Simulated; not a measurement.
These are results of DFT PBE, scalar-relativistic, plane waves, PAW, not measurements. All cells share a 420 eV cutoff and Γ-centred k meshes spaced at most about 0.3 Å⁻¹ (about 0.25 or finer for metals, 2π included). Collinear spin in cells that started with moments and kept them past the coarse steps, no spin elsewhere.

All energies are static (0 K, no zero-point motion).

Two relaxed structures of NiGe₃:

A. (site moments under 0.1 μB)

```
Ni Ge
1.0
     4.03527    0.00000    0.00000
     0.00000    4.03527    0.00000
     0.00000    0.00000    4.03527
Ni Ge
1 3
Direct
  0.00000 0.00000 0.00000
  0.00000 0.50000 0.50000
  0.50000 0.00000 0.50000
  0.50000 0.50000 0.00000
```

B. (no spin)

```
Ni Ge
1.0
     4.60697    0.00000    0.00000
     0.00000    4.60697    0.00000
     0.00000    0.00000    4.60697
Ni Ge
1 3
Cartesian
  0.0000 0.0000 0.0000
  0.0000 2.3035 0.0000
  2.3035 0.0000 0.0000
  0.0000 0.0000 2.3035
```

**Question.** Which would you expect to be lower, and how large is the difference?

**Answer.** A is lower, by 174 meV/atom. A has the Cu3Au (L1_2) type, space group Pm-3m (No. 221), 16.4 Å³/atom and no gap on its mesh; B has the ReO3 type, space group Pm-3m (No. 221), 24.4 Å³/atom and no gap. Counting Ge atoms around Ni (those within 1.25 times the shortest such distance or 1.15 times the sum of covalent radii, 1.27 where that leaves under three), A has Ni 12 and B has Ni 6. The denser one is the lower, and pressure would at first widen the difference. Even the lower one lies +0.28 eV/atom against the reference forms of the elements (uncorrected), so neither is stable at this level. In A, around Ni lie 12 Ge at 2.85 Å; Ge is surrounded by 4 Ni at 2.85 Å and 8 Ge at 2.85 Å. In B, around Ni lie 6 Ge at 2.30 Å; Ge is surrounded by 2 Ni at 2.30 Å. Both come from invented guesses.

Trial moments died out on the coarse mesh in Pm-3m; another magnetic start might hold. Cells relaxed within their symmetry can be saddle points.

The preference for A shows that many long contacts outweigh a few short ones here. At 2.85 Å the Ni-Ge contacts are individually weak, whereas those of 2.30 Å in B are short and strong. B, however, leaves each Ge with only two close Ni neighbours in a very open framework. That arrangement suits a strongly electronegative bridging anion such as oxide, but Ge is close to Ni in electronegativity, so little ionic stabilization can be expected to make up for the missing bonds.

The positive formation energy of A probably reflects the cost of giving up the directional, fourfold covalent bonding of elemental Ge for a close-packed site. The same structure type is well known for the inverse composition, Ni₃Ge, where Ni-Ni and Ni-Ge bonding dominate; in NiGe₃ the packing instead forces Ge atoms into long mutual contacts. Instability also fits the known ambient-pressure chemistry, in which NiGe coexists with Ge. Because NiGe is itself bound relative to the elements, the elemental reference understates the driving force for A to decompose.

Wall time of the runs with 4 atoms in the input, where recorded: PBE single point, 7 s; PBE cell relaxation (2 runs), 47 s to 2.2 min each. They ran on one thread of Arm Neoverse V1. Launch command: `dft run input.yaml --threads 1 --pin off --max-ram 2560MiB --backend cpu --events-out ev --progress --plain --runs-dir out`. Each time covers all that its run computed. The hosts were shared, so the times are rough. The program was a development build.
